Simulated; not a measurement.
All numbers below come from DFT PBE, scalar-relativistic, plane waves, PAW. Settings: cutoff 420 eV, Γ-centred meshes spaced at most about 0.3 Å⁻¹, and about 0.25 Å⁻¹ or finer for metals (2π included), Gaussian smearing. No spin polarisation.

Temperature and zero-point effects are left out.

Compare these two cells of AlIn7, each relaxed at this level.

A.

```yaml
crystal:
  lattice:
    - [3.23462, 0.00000, 0.00000]
    - [0.00000, 3.23462, 0.00000]
    - [0.00000, 0.00000, 20.09482]
  atoms:
    - { symbol: Al, position: [0.00000, 0.00000, 0.00000] }
    - { symbol: In, position: [0.50000, 0.50000, 0.37026] }
    - { symbol: In, position: [0.00000, 0.00000, 0.50000] }
    - { symbol: In, position: [0.50000, 0.50000, 0.62974] }
    - { symbol: In, position: [0.50000, 0.50000, 0.89249] }
    - { symbol: In, position: [0.00000, 0.00000, 0.76089] }
    - { symbol: In, position: [0.50000, 0.50000, 0.10751] }
    - { symbol: In, position: [0.00000, 0.00000, 0.23911] }
```

B.

```yaml
crystal:
  lattice:
    - [3.22378, 0.00000, 0.00000]
    - [0.00000, 3.22378, 0.00000]
    - [0.00000, 0.00000, 40.23364]
  atoms:
    - { symbol: Al, position: [0.00000, 0.50000, 0.97967] }
    - { symbol: Al, position: [0.50000, 0.00000, 0.02033] }
    - { symbol: In, position: [0.00000, 0.50000, 0.72915] }
    - { symbol: In, position: [0.50000, 0.00000, 0.79434] }
    - { symbol: In, position: [0.00000, 0.50000, 0.59840] }
    - { symbol: In, position: [0.50000, 0.00000, 0.53278] }
    - { symbol: In, position: [0.50000, 0.00000, 0.27085] }
    - { symbol: In, position: [0.00000, 0.50000, 0.33614] }
    - { symbol: In, position: [0.50000, 0.00000, 0.40160] }
    - { symbol: In, position: [0.00000, 0.50000, 0.46722] }
    - { symbol: In, position: [0.50000, 0.00000, 0.13968] }
    - { symbol: In, position: [0.00000, 0.50000, 0.07382] }
    - { symbol: In, position: [0.00000, 0.50000, 0.20566] }
    - { symbol: In, position: [0.50000, 0.00000, 0.66386] }
    - { symbol: In, position: [0.00000, 0.50000, 0.86032] }
    - { symbol: In, position: [0.50000, 0.00000, 0.92619] }
```

**Question.** Which would you expect to be lower, and how large is the difference?

**Answer.** B is lower, by 19 meV/atom. A has Al and In ordered on fcc sites, space group P4/mmm (No. 123), 26.3 Å³/atom and no gap on its mesh; B has Al and In ordered on fcc sites, space group P4/nmm (No. 129), 26.1 Å³/atom and no gap. Counting all near atoms (those within 1.25 times the shortest distance at each site; a plus sign parts nearer from farther groups; a slash parts the counts of unlike sites), A has Al 12, In 12 and B has Al 4+8, In 12/13. Even the lower one lies +0.03 eV/atom against the reference forms of the elements (uncorrected), so neither is stable at this level. In A, around Al lie 8 In at 3.15 Å and 4 Al at 3.23 Å; In on a site of symmetry 4mm is surrounded by 4 In at 3.23 Å and 8 In at 3.47–3.49 Å; In on a site of symmetry 4/mmm is surrounded by 4 In at 3.23 Å and 8 In at 3.47 Å; 2 more sites not described. In B, Al is surrounded by 4 Al at 2.81 Å, 4 In at 3.13 Å, 4 Al at 3.22 Å and 1 In at 3.79 Å; In on its first site is surrounded by 4 In at 3.22 Å and 8 In at 3.47–3.48 Å; around In on its second site lie 4 In at 3.22 Å and 8 In at 3.47–3.50 Å; 5 more sites not described. Both come from invented guesses.

The k mesh leaves some 4 meV/atom of noise in the energy of each metallic cell. Cells relaxed within their symmetry can be saddle points.
